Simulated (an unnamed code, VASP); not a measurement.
# Cu in VASP and in the unnamed code

```
Cu
1.0
     0.00000    2.95661    2.95661
     2.95661    0.00000    2.95661
     2.95661    2.95661    0.00000
Cu
4
Direct
  0.12500 0.12500 0.12500
  0.62500 0.12500 0.12500
  0.12500 0.62500 0.12500
  0.12500 0.12500 0.62500
```

Alike in both runs: task relaxation of cell and atoms; functional PBE; k mesh 6 × 6 × 6; occupations gaussian, width 0.1 eV; no spin polarisation.

|  | VASP | unnamed code |
| --- | --- | --- |
| version | VASP 6.6.1 | unnamed code |
| potentials or method | VASP PAW PBE potentials, release 64 (Cu) | scalar-relativistic, plane waves, PAW |
| plane-wave cutoff (eV) | 600 | 420 |
| valence electrons in the cell | 44 | 76 |

The unnamed code gave:

- gap on the k mesh at the Fermi level, each at its own relaxed structure (eV): none
- relaxed volume (Å³/atom): 20.06
- relaxed cell length with the largest relative difference (Å): 4.842
- energy change over the relaxation (meV/atom): -1119

Problem. What did VASP give for the same quantities?

Solution. gap on the k mesh at the Fermi level, each at its own relaxed structure (eV): none; relaxed volume (Å³/atom): 20.00; relaxed cell length with the largest relative difference (Å): 4.836; energy change over the relaxation (meV/atom): -1133.

A gap of «none» marks a metal or a gap that the smearing closes. The two sets of potentials don't hold the same shells in valence.

Caveats: the volume moved by over 15 % (VASP).
